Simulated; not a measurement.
# ZrC (element-swapped structure): how the settings move a relaxation, part 2 of 2

How sensitive is a relaxation of ZrC (element-swapped structure) to its settings? A reference run comes first, then four runs with altered input.

Reference level DFT PBE, plane waves, PAW, scalar-relativistic, no spin polarisation. The steps go on from the part before.

**6. Variant: dr2_threshold 1.0e-06, hubbard.sites [{species: Zr, l: d, u_eff: 5.0}], hubbard.double_counting fll**

input.yaml reads:

```yaml
crystal:
  lattice:
    - [0.0, 2.24571, 2.24571]
    - [2.24571, 0.0, 2.24571]
    - [2.24571, 2.24571, 0.0]
  atoms:
    - { symbol: Zr, position: [0.0, 0.0, 0.0] }
    - { symbol: C, position: [0.5, 0.5, 0.5] }
  symmetry: { tolerance: 0.0003 }
kpoints:
  mp_grid: { grid: [7, 7, 7], shift: [0, 0, 0] }
magnetization:
  spin_polarized: false
scf:
  occupations: { method: fermi_dirac }
  convergence: { dr2_threshold: 1.0e-06 }
hamiltonian:
  pseudopotentials: { kind: paw }
  xc: pbe
  hubbard: { sites: [{ species: Zr, l: d, u_eff: 5.0 }], double_counting: fll }
basis:
  ecutwfc: 420
output:
  forces: true
  stress: true
  eigenvalues: true
  write_density: true
  write_potential: true
  elf: true
  volumetric_format: npy
relax:
  max_steps: 40
  cell: {}
```

Started as:

```bash
$ dft run input.yaml --threads 1 --pin off --max-ram 2560MiB --backend cpu --events-out ev --progress --plain --runs-dir out
```

What it wrote:

```text
Warning: scf.convergence.dr2_threshold = 1e-6 eV is looser than this run's default, which is 1e-7 eV or tighter. The error in the forces grows as the threshold's square root, so leave the key out unless less accurate forces are enough
Warning: relax.cell: scf.convergence.dr2_threshold = 1e-6 eV is looser than the 2e-10 eV advised for a relaxation that steers and ends on the stress (1e-10 eV for each atom of the cell: 2). What an SCF threshold leaves in a stress goes as its square root, and in the free energy as the threshold itself, and one threshold admits the most on a small cell: of the crystals measured, under no hybrid functional and no lock of the moments, on runs that ended without the residual-converged pass, on stresses that held no estimate of that error, the worst erred by over 100 MPa in a component at 1e-7 eV an atom and by under 5 at 1e-10. Set scf.convergence.dr2_threshold to 2e-10 eV or tighter. The threshold is an SCF's pass mark: one that does not reach it within its budget of iterations ends unconverged, or closes short of it on a stop that the run arms, and scf.convergence.dr2_threshold's page says what that costs each kind of run
Warning: RAYON_NUM_THREADS=1 ignored (pool sized by the plan → 1); use --threads N
Zr: projections on atomic orbitals take those of the free atom [Ar 3d10] 4s2 4p6 4d2 5s2, of charge +0.00 (hamiltonian.pseudopotentials.projection_atoms); the dataset's partial waves leave at most 4.4e-6 of an orbital's norm unspanned inside its sphere
C: projections on atomic orbitals take those of the free atom [He] 2s2 2p2, of charge +0.00 (hamiltonian.pseudopotentials.projection_atoms); the dataset's partial waves leave at most 3.7e-9 of an orbital's norm unspanned inside its sphere
Engine: dft, x86_64-unknown-linux-gnu
Pseudopotentials: kind: paw
Pseudopotential: Zr, paw, valence charge 12, recommended cutoff 420 eV (normal), Zr.paw
Pseudopotential: C, paw, valence charge 4, recommended cutoff 420 eV (normal), C.paw
Functional definition: PBE
  parameter kappa = 0.804
  parameter beta = 0.06672455060314922
  exchange = pbe_x(kappa = kappa, mu = beta*pi^2/3)
  correlation = pbe_c(beta = beta)
Crystal: 2 atoms, lattice volume = 22.651 Å³
Basis set: ecut = 420 eV, 459 PW (Γ), exchange–correlation on 48×48×48 points (8 copies of the dense FFT grid, shifted against one another)
Bands: 12, of which v1, the nominal top of the filled ones, is band 8 counted from 1 (7 counted from 0)
Symmetry: 48 space group operations
Space group: Fm-3m (ITA 225), of the structure as read, at distance tolerance 8.5e-4 Å
k-points: 20 of 343
Non-local potential: Zr, projectors of the file, l = 0: 3, l = 1: 2, l = 2: 2, l = 3: 2
Non-local potential: C, projectors of the file, l = 0: 2, l = 1: 2, l = 2: 1
PAW form: soft (Blöchl's): semilocal exchange-correlation on the pseudo side does not see the compensation charge
PAW one-centre angular grid: Zr, 590 points (default); XC on 64 Gauss nodes
PAW one-centre angular grid: C, 110 points (default); XC on 64 Gauss nodes
Initial density: superposition of atomic densities (chi_scale 0.1, normalization cell, long waves kept (reshape's long-wave potential 0.00 eV rms))
Initial wavefunctions: pseudopotential atomic-orbital guess
Functional: x = pbe(κ = 0.804, μ = 0.2195149727645171), c = pbe(β = 0.06672455060314922)
SCF iter   1: F=—  HF=-4432.490010 eV  |F-HF|=—  |Δ(HF+E_count)|=         —  Δρ=1.49e-1  dr2=6.95e0  ethr=3.10e-3  ⟨swp⟩=5.0  Hψ=1208  notcnv=0
preconditioner: auto → none  [metal: Δε(μ)=0.181 eV  Ē_g=19.717 eV  σ=0.100 eV  W_gap=0.38  n_scr=8 (ndim 8)  ℏωp=29.2 eV  f_vac=0.000  D(μ)=0.15/eV (n_scr^D=0)  sad-step TF]
SCF iter   2: F=—  HF=-4430.970317 eV  |F-HF|=—  |Δ(HF+E_count)|=    1.52e0  Δρ=4.12e-2  dr2=4.35e-1  ethr=3.10e-3  ⟨swp⟩=2.1  Hψ=562  notcnv=0
SCF iter   3: F=—  HF=-4431.017027 eV  |F-HF|=—  |Δ(HF+E_count)|=   4.67e-2  Δρ=1.63e-2  dr2=3.25e-2  ethr=2.72e-3  ⟨swp⟩=2.0  Hψ=396  notcnv=0
SCF iter   4: F=—  HF=-4431.052759 eV  |F-HF|=—  |Δ(HF+E_count)|=   3.57e-2  Δρ=3.61e-3  dr2=1.95e-3  ethr=2.03e-4  ⟨swp⟩=2.5  Hψ=461  notcnv=0
SCF iter   5: F=—  HF=-4431.052783 eV  |F-HF|=—  |Δ(HF+E_count)|=   2.41e-5  Δρ=4.49e-4  dr2=2.42e-5  ethr=1.22e-5  ⟨swp⟩=2.7  Hψ=434  notcnv=0
SCF iter   6: F=—  HF=-4431.052801 eV  |F-HF|=—  |Δ(HF+E_count)|=   1.80e-5  Δρ=1.53e-4  dr2=6.56e-6  ethr=1.51e-7  ⟨swp⟩=2.9  Hψ=412  notcnv=0
SCF iter   7: F=-4431.052801 eV  HF=-4431.052801 eV  |F-HF|=4.37e-9  |Δ(HF+E_count)|=   3.57e-8  Δρ=7.44e-6  dr2=8.76e-9  ethr=6.25e-9  ⟨swp⟩=6.5  Hψ=1402  notcnv=0
SCF 1 converged in 7 iterations: F = -4431.052801 eV  dr2 = 8.76e-9
relax step   1: F+E_penalty+E_count = -4431.05280083 eV  Δ(F+E_penalty+E_count) = +0.000e0 eV  max|allowed force component| = 4.437e-30 eV/Å  Δτ_max = 0.0000 Å  P = +51.283 GPa  Ω = 22.651 Å³  (7 SCF iters, accepted)
Crystal: 2 atoms, lattice volume = 26.128 Å³
Basis set: ecut = 420 eV, 531 PW (Γ), exchange–correlation on 48×48×48 points (8 copies of the dense FFT grid, shifted against one another)
Initial density: handed on by an earlier stage of this run
Initial wavefunctions: those handed on with the density
iter 1 solved again at ethr=1.62e-3 eV; its pass at ethr=3.10e-3 eV (dr2=2.59e-1 eV) is discarded
SCF iter   1: F=—  HF=-4431.682968 eV  |F-HF|=—  |Δ(HF+E_count)|=         —  Δρ=2.74e-2  dr2=2.60e-1  ethr=1.62e-3  ⟨swp⟩=1.0  Hψ=1736  notcnv=0
preconditioner: auto → none  [insulator: Δε(μ)=0.573 eV  Ē_g=8.660 eV  σ=0.100 eV  W_gap=0.52  n_scr=8 (ndim 8)  ℏωp=20.5 eV  f_vac=0.000  D(μ)=0.34/eV (n_scr^D=0)  ε∞_Penn≈6.6]
SCF iter   2: F=—  HF=-4431.656910 eV  |F-HF|=—  |Δ(HF+E_count)|=   2.61e-2  Δρ=1.94e-2  dr2=1.41e-1  ethr=1.62e-3  ⟨swp⟩=2.0  Hψ=400  notcnv=0
SCF iter   3: F=—  HF=-4431.627073 eV  |F-HF|=—  |Δ(HF+E_count)|=   2.98e-2  Δρ=2.64e-3  dr2=1.42e-3  ethr=8.80e-4  ⟨swp⟩=2.0  Hψ=447  notcnv=0
SCF iter   4: F=—  HF=-4431.629677 eV  |F-HF|=—  |Δ(HF+E_count)|=   2.60e-3  Δρ=9.59e-4  dr2=2.95e-4  ethr=8.85e-6  ⟨swp⟩=2.0  Hψ=400  notcnv=0
SCF iter   5: F=—  HF=-4431.629701 eV  |F-HF|=—  |Δ(HF+E_count)|=   2.37e-5  Δρ=1.51e-4  dr2=5.95e-6  ethr=1.85e-6  ⟨swp⟩=2.0  Hψ=318  notcnv=0
SCF iter   6: F=-4431.629700 eV  HF=-4431.629700 eV  |F-HF|=5.47e-8  |Δ(HF+E_count)|=   6.81e-7  Δρ=2.18e-5  dr2=9.76e-8  ethr=6.25e-9  ⟨swp⟩=9.7  Hψ=1731  notcnv=0
SCF 2 converged in 6 iterations: F = -4431.629700 eV  dr2 = 9.76e-8
relax step   2: F+E_penalty+E_count = -4431.62969989 eV  Δ(F+E_penalty+E_count) = -5.769e-1 eV  max|allowed force component| = 2.761e-30 eV/Å  Δτ_max = 0.0000 Å  P = +7.117 GPa  Ω = 26.128 Å³  energy of the carried Pulay correction = -5.016e-3 eV  (6 SCF iters, accepted)
Crystal: 2 atoms, lattice volume = 26.790 Å³
iter 1 solved again at ethr=4.16e-5 eV; its pass at ethr=3.10e-3 eV (dr2=6.66e-3 eV) is discarded
SCF iter   1: F=—  HF=-4431.647738 eV  |F-HF|=—  |Δ(HF+E_count)|=         —  Δρ=4.44e-3  dr2=7.10e-3  ethr=4.16e-5  ⟨swp⟩=1.0  Hψ=1672  notcnv=0
preconditioner: auto → none  [metal: Δε(μ)=0.147 eV  Ē_g=8.648 eV  σ=0.100 eV  W_gap=0.31  n_scr=8 (ndim 8)  ℏωp=20.3 eV  f_vac=0.000  D(μ)=0.33/eV (n_scr^D=0)]
SCF iter   2: F=—  HF=-4431.647218 eV  |F-HF|=—  |Δ(HF+E_count)|=   5.21e-4  Δρ=3.41e-3  dr2=4.52e-3  ethr=4.16e-5  ⟨swp⟩=2.0  Hψ=318  notcnv=0
SCF iter   3: F=—  HF=-4431.646287 eV  |F-HF|=—  |Δ(HF+E_count)|=   9.30e-4  Δρ=4.31e-4  dr2=3.69e-5  ethr=2.83e-5  ⟨swp⟩=2.0  Hψ=305  notcnv=0
SCF iter   4: F=—  HF=-4431.646366 eV  |F-HF|=—  |Δ(HF+E_count)|=   7.83e-5  Δρ=1.29e-4  dr2=5.05e-6  ethr=2.31e-7  ⟨swp⟩=2.1  Hψ=387  notcnv=0
SCF iter   5: F=-4431.646367 eV  HF=-4431.646367 eV  |F-HF|=8.61e-9  |Δ(HF+E_count)|=   1.64e-6  Δρ=1.73e-5  dr2=4.60e-8  ethr=6.25e-9  ⟨swp⟩=9.8  Hψ=1701  notcnv=0
SCF 3 converged in 5 iterations: F = -4431.646367 eV  dr2 = 4.60e-8
relax step   3: F+E_penalty+E_count = -4431.64636726 eV  Δ(F+E_penalty+E_count) = -1.667e-2 eV  max|allowed force component| = 1.578e-29 eV/Å  Δτ_max = 0.0000 Å  P = +1.488 GPa  Ω = 26.790 Å³  energy of the carried Pulay correction = -5.892e-3 eV  (5 SCF iters, accepted)
Crystal: 2 atoms, lattice volume = 26.970 Å³
iter 1 solved again at ethr=4.05e-6 eV; its pass at ethr=3.10e-3 eV (dr2=6.48e-4 eV) is discarded
SCF iter   1: F=—  HF=-4431.647101 eV  |F-HF|=—  |Δ(HF+E_count)|=         —  Δρ=1.18e-3  dr2=5.03e-4  ethr=4.05e-6  ⟨swp⟩=1.0  Hψ=1461  notcnv=0
preconditioner: auto → none  [insulator: Δε(μ)=0.666 eV  Ē_g=8.631 eV  σ=0.100 eV  W_gap=0.51  n_scr=8 (ndim 8)  ℏωp=20.2 eV  f_vac=0.000  D(μ)=0.33/eV (n_scr^D=0)  ε∞_Penn≈6.5]
SCF iter   2: F=—  HF=-4431.647063 eV  |F-HF|=—  |Δ(HF+E_count)|=   3.83e-5  Δρ=9.05e-4  dr2=3.22e-4  ethr=3.14e-6  ⟨swp⟩=2.0  Hψ=318  notcnv=0
SCF iter   3: F=—  HF=-4431.646997 eV  |F-HF|=—  |Δ(HF+E_count)|=   6.58e-5  Δρ=1.14e-4  dr2=2.51e-6  ethr=2.01e-6  ⟨swp⟩=2.0  Hψ=305  notcnv=0
SCF iter   4: F=-4431.647003 eV  HF=-4431.647003 eV  |F-HF|=1.08e-7  |Δ(HF+E_count)|=   5.45e-6  Δρ=3.83e-5  dr2=4.91e-7  ethr=6.25e-9  ⟨swp⟩=9.4  Hψ=1692  notcnv=0
SCF 4 converged in 4 iterations: F = -4431.647003 eV  dr2 = 4.91e-7
relax step   4: F+E_penalty+E_count = -4431.64700257 eV  Δ(F+E_penalty+E_count) = -6.353e-4 eV  max|allowed force component| = 3.353e-30 eV/Å  Δτ_max = 0.0000 Å  P = +0.062 GPa  Ω = 26.970 Å³  energy of the carried Pulay correction = -6.127e-3 eV  (4 SCF iters, accepted)
Crystal: 2 atoms, lattice volume = 26.978 Å³
iter 1 solved again at ethr=1.31e-9 eV; its pass at ethr=3.10e-3 eV (dr2=2.10e-7 eV) is discarded
SCF iter   1: F=—  HF=-4431.646994 eV  |F-HF|=—  |Δ(HF+E_count)|=         —  Δρ=2.79e-5  dr2=1.24e-7  ethr=1.31e-9  ⟨swp⟩=2.7  Hψ=1644  notcnv=0
preconditioner: auto → none  [insulator: Δε(μ)=0.672 eV  Ē_g=8.637 eV  σ=0.100 eV  W_gap=0.52  n_scr=8 (ndim 8)  ℏωp=20.2 eV  f_vac=0.000  D(μ)=0.33/eV (n_scr^D=0)  ε∞_Penn≈6.5]
SCF iter   2: F=-4431.646994 eV  HF=-4431.646994 eV  |F-HF|=5.30e-8  |Δ(HF+E_count)|=   2.86e-7  Δρ=2.16e-5  dr2=1.45e-7  ethr=7.78e-10  ⟨swp⟩=7.8  Hψ=1140  notcnv=0
SCF 5 converged in 2 iterations: F = -4431.646994 eV  dr2 = 1.45e-7
relax step   5: F+E_penalty+E_count = -4431.64699420 eV  Δ(F+E_penalty+E_count) = +8.370e-6 eV  max|allowed force component| = 3.813e-30 eV/Å  Δτ_max = 0.0000 Å  P = +0.002 GPa  Ω = 26.978 Å³  energy of the carried Pulay correction = -6.137e-3 eV  (2 SCF iters, accepted)
Initial wavefunctions: pseudopotential atomic-orbital guess (no wavefunctions were taken with the density)
iter 1 solved again at ethr=4.67e-7 eV; its pass at ethr=3.10e-3 eV (dr2=7.47e-5 eV) is discarded
SCF iter   1: F=—  HF=-4431.659052 eV  |F-HF|=—  |Δ(HF+E_count)|=         —  Δρ=9.29e-4  dr2=5.94e-5  ethr=4.67e-7  ⟨swp⟩=2.6  Hψ=1804  notcnv=0
preconditioner: auto → none  [insulator: Δε(μ)=0.673 eV  Ē_g=8.638 eV  σ=0.100 eV  W_gap=0.52  n_scr=8 (ndim 8)  ℏωp=20.2 eV  f_vac=0.000  D(μ)=0.33/eV (n_scr^D=0)  ε∞_Penn≈6.5]
SCF iter   2: F=—  HF=-4431.659111 eV  |F-HF|=—  |Δ(HF+E_count)|=   5.97e-5  Δρ=4.90e-4  dr2=3.10e-5  ethr=3.71e-7  ⟨swp⟩=2.0  Hψ=318  notcnv=0
SCF iter   3: F=—  HF=-4431.659118 eV  |F-HF|=—  |Δ(HF+E_count)|=   6.91e-6  Δρ=3.11e-4  dr2=4.30e-6  ethr=1.94e-7  ⟨swp⟩=2.0  Hψ=305  notcnv=0
SCF iter   4: F=-4431.659130 eV  HF=-4431.659129 eV  |F-HF|=8.37e-7  |Δ(HF+E_count)|=   1.04e-5  Δρ=8.50e-5  dr2=3.02e-7  ethr=6.25e-9  ⟨swp⟩=6.7  Hψ=1408  notcnv=0
SCF 6 converged in 4 iterations: F = -4431.659130 eV  dr2 = 3.02e-7
relax step   6: F+E_penalty+E_count = -4431.65912966 eV  Δ(F+E_penalty+E_count) = -1.214e-2 eV  max|allowed force component| = 3.550e-30 eV/Å  Δτ_max = 0.0000 Å  P = +0.509 GPa  Ω = 26.978 Å³  stress off target by 5.09e-1 GPa  SCF on the basis re-selected at this cell (its energy is not comparable with the rows above)  (4 SCF iters)
basis re-selected at this cell: Δ(F+E_penalty+E_count) = -1.214e-2 eV, ΔP = +0.507 GPa vs the last step (what re-selecting the basis moved, of the pressure what is left beyond the Pulay correction that the steps carried, after the strain that the cell walked since its last selection, with what the two solves' SCF thresholds leave and, on support functions, any second-order correction that the steps lacked; it is no measure of the basis error at this ecutwfc). This SCF's stress stands 5.09e-1 GPa from its target on what of the cell is left free (relax.cell.stress_tol is 5.00e-2 GPa) and its largest allowed force component is 3.55e-30 eV/Å (relax.f_tol is 1.00e-2 eV/Å): not within both, so this SCF does not close the relaxation
Crystal: 2 atoms, lattice volume = 27.045 Å³
iter 1 solved again at ethr=5.12e-7 eV; its pass at ethr=3.10e-3 eV (dr2=8.18e-5 eV) is discarded
SCF iter   1: F=—  HF=-4431.659164 eV  |F-HF|=—  |Δ(HF+E_count)|=         —  Δρ=4.17e-4  dr2=6.27e-5  ethr=5.12e-7  ⟨swp⟩=1.0  Hψ=1451  notcnv=0
preconditioner: auto → none  [insulator: Δε(μ)=0.670 eV  Ē_g=8.617 eV  σ=0.100 eV  W_gap=0.52  n_scr=8 (ndim 8)  ℏωp=20.2 eV  f_vac=0.000  D(μ)=0.33/eV (n_scr^D=0)  ε∞_Penn≈6.5]
SCF iter   2: F=—  HF=-4431.659161 eV  |F-HF|=—  |Δ(HF+E_count)|=   3.55e-6  Δρ=3.23e-4  dr2=4.05e-5  ethr=3.92e-7  ⟨swp⟩=2.0  Hψ=318  notcnv=0
SCF iter   3: F=-4431.659153 eV  HF=-4431.659152 eV  |F-HF|=8.54e-7  |Δ(HF+E_count)|=   8.15e-6  Δρ=5.14e-5  dr2=3.57e-7  ethr=6.25e-9  ⟨swp⟩=7.3  Hψ=1423  notcnv=0
SCF 7 converged in 3 iterations: F = -4431.659153 eV  dr2 = 3.57e-7
relax step   7: F+E_penalty+E_count = -4431.65915324 eV  Δ(F+E_penalty+E_count) = -2.358e-5 eV  max|allowed force component| = 3.418e-30 eV/Å  Δτ_max = 0.0000 Å  P = +0.001 GPa  Ω = 27.045 Å³  energy of the carried Pulay correction = -8.363e-5 eV  (3 SCF iters, accepted)
iter 1 solved again at ethr=4.60e-8 eV; its pass at ethr=3.10e-3 eV (dr2=7.35e-6 eV) is discarded
SCF iter   1: F=—  HF=-4431.659195 eV  |F-HF|=—  |Δ(HF+E_count)|=         —  Δρ=5.40e-5  dr2=3.53e-7  ethr=4.60e-8  ⟨swp⟩=3.0  Hψ=1887  notcnv=0
preconditioner: auto → none  [insulator: Δε(μ)=0.672 eV  Ē_g=8.620 eV  σ=0.100 eV  W_gap=0.52  n_scr=8 (ndim 8)  ℏωp=20.2 eV  f_vac=0.000  D(μ)=0.33/eV (n_scr^D=0)  ε∞_Penn≈6.5]
SCF iter   2: F=-4431.659196 eV  HF=-4431.659196 eV  |F-HF|=2.89e-7  |Δ(HF+E_count)|=   7.24e-7  Δρ=2.81e-5  dr2=7.56e-8  ethr=2.21e-9  ⟨swp⟩=9.6  Hψ=1556  notcnv=0
SCF 8 converged in 2 iterations: F = -4431.659196 eV  dr2 = 7.56e-8
relax step   8: F+E_penalty+E_count = -4431.65919623 eV  Δ(F+E_penalty+E_count) = -4.299e-5 eV  max|allowed force component| = 8.152e-30 eV/Å  Δτ_max = 0.0000 Å  P = +0.003 GPa  Ω = 27.045 Å³  stress off target by 2.55e-3 GPa  SCF on the basis re-selected at this cell (its energy is not comparable with the rows above)  (2 SCF iters)
basis re-selected at this cell: Δ(F+E_penalty+E_count) = -4.299e-5 eV, ΔP = +0.002 GPa vs the last step (what re-selecting the basis moved, of the pressure what is left beyond the Pulay correction that the steps carried, after the strain that the cell walked since its last selection, with what the two solves' SCF thresholds leave and, on support functions, any second-order correction that the steps lacked; it is no measure of the basis error at this ecutwfc). This SCF's stress stands 2.55e-3 GPa from its target on what of the cell is left free (relax.cell.stress_tol is 5.00e-2 GPa) and its largest allowed force component is 8.15e-30 eV/Å (relax.f_tol is 1.00e-2 eV/Å): within both
SCF converged after 2 iterations
Free energy (F): -4431.659196 eV
Harris-Foulkes:  -4431.659196 eV  (|F-HF|=2.89e-7)
Internal energy: -4431.648880 eV  (E = F + TS)
E sigma→0 (E₀):  -4431.654038 eV
Entropy (-TS):   -0.010316 eV (-5.158 meV/atom)
Fermi energy:    14.840060 eV
--- Per-component energies (eV) ---
  E_band       = -58.425730
  E_kinetic    = 421.094843
  E_local      = -614.273272  (includes V_loc(G=0)·N_el)
  E_nonlocal   = 103.120844
  E_hartree    = 183.009029
  E_xc         = -211.102256
  E_vxc        = -252.260290  (∫ρ·V_xc dr)
  E_hubbard    = 4.613063  (on-site DFT+U / exact-exchange correction)
  E_vhub       = 2.822483  (the Hubbard potential's part of the band-sum identity)
  E_paw        = -3051.585009  (= ΣΔE_a)
  E_vpaw       = -84.952801  (= ΣTr[D̂ρ^β])
  E_aug_tail   = 0.000031  (compensation charges beyond the density's cutoff)
  E_ewald      = -1266.526154
  E_smearing   = -0.010316  (= −TS)
  E_closure    = -0.000000  (closes the sum)
  Σ components = -4431.659196   (vs F -4431.659196, Δ=0.00e0)
--- Forces (eV/Å), atoms counted from 1 ---
  atom   1  Zr    -0.00000000    -0.00000000     0.00000000
  atom   2  C      0.00000000    -0.00000000    -0.00000000
  max |Σ_I F_I| component: 5.78e-30 eV/Å
--- Stress (GPa, compression-positive) ---
        0.002553      -0.000000      -0.000000
       -0.000000       0.002553       0.000000
        0.000000      -0.000000       0.002553
  P = ⅓ Tr σ = 0.0026 GPa (0.026 kbar)
--- Band table (eV; the first three rows and the last of 20) ---
  k-point 0: bands = ["-34.5278", "-12.2235", "-12.2235", "-12.2235", "3.3662", "15.6332", "15.6332", "15.6332", "16.5979", "16.5979", "16.5979", "17.4145"]
  k-point 1: bands = ["-34.5113", "-12.3607", "-12.2361", "-12.2361", "3.7948", "13.9600", "14.2455", "14.2455", "17.0841", "17.0841", "17.2893", "19.1991"]
  k-point 2: bands = ["-34.4658", "-12.6594", "-12.2648", "-12.2648", "4.9011", "11.7560", "12.8626", "12.8626", "18.0144", "18.2036", "18.2036", "21.8170"]
  k-point 19: bands = ["-34.4189", "-12.6596", "-12.6319", "-12.4266", "5.5885", "11.8081", "12.5122", "12.7687", "17.7286", "18.9846", "20.6755", "21.2577"]
Occupation matrices written to <dir>
--- Relaxed structure (6 steps of the walk, 6 accepted, 2 SCFs on fresh bases) ---
  F+E_penalty+E_count = -4431.65919623 eV   max|allowed force component| = 8.152e-30 eV/Å   (the final SCF, on the basis selected at the relaxed cell)
  cell:  # Å, volume = 27.0454 Å³
    - [5.827831762624333e-34, 2.3824363513794276, 2.3824363513794276]
    - [2.3824363513794276, 3.8304857333232685e-34, 2.3824363513794276]
    - [2.3824363513794276, 2.3824363513794276, -6.073643655617533e-34]
  atoms:
    - { symbol: Zr, position: [-2.5013450851289415e-35, 4.288020145937361e-35, 2.8586800972905475e-35] }
    - { symbol: C, position: [0.5, 0.5, 0.5] }
```

Wall time 10 s (1 thread of Intel Xeon Platinum 8259CL at 2.50GHz (Skylake/Cascade Lake), shared host); peak memory 0.42 GiB.

Changing the convergence setting and Hubbard U moves the energy by +2.42 eV/atom, and the final volume goes from 26.11 to 27.05 Å³. The U term adds an energy of its own, so the shift says nothing about which run is better. Cost: 33 SCF cycles against 44, 10 s against 6.1 s.

**7. All runs together**

The summary covers parts 1 to 2.

```tsv
run	ending	energy change	pressure (GPa)	gap (eV)	force (eV/Å)	cycles	time
reference	converged	0	0.0	0.00	0.00	44	6.1 s
1: f_tol 0.005, max_displacement 0.1	converged	0.0 meV/atom	0.0	0.00	0.00	44	6 s
2: pseudopotentials.source jth, hubbard.sites [{species: Zr, l: d, u_eff: 3.0}], hubbard.double_counting fll	converged	not comparable	0.0	0.00	0.00	45	9.6 s
3: mp_grid.grid [2, 2, 2]	converged	+569.7 meV/atom	0.0	0.00	0.00	45	3.8 s
4: dr2_threshold 1.0e-06, hubbard.sites [{species: Zr, l: d, u_eff: 5.0}], hubbard.double_counting fll	converged	+2.42 eV/atom (U changed: no physical gain or loss)	0.0	0.00	0.00	33	10 s
```

Times don't compare one to one where runs were asked for different outputs or read a saved state (see the inputs); cycles may leave out searches for a lower state.

What this shows: Of the converged runs whose energies compare with the reference's, «mp_grid.grid [2, 2, 2]» moves the energy most (+569.7 meV/atom). Run 2 ran under the cutoff that the potentials recommend, as the log warns, so basis error is mixed into its values, and swamps them where the cutoff is far short. A changed U is a change of model: its shifts are not errors of convergence.

The reference is no final answer either: its mesh is coarse for a cell with so small a gap or none.
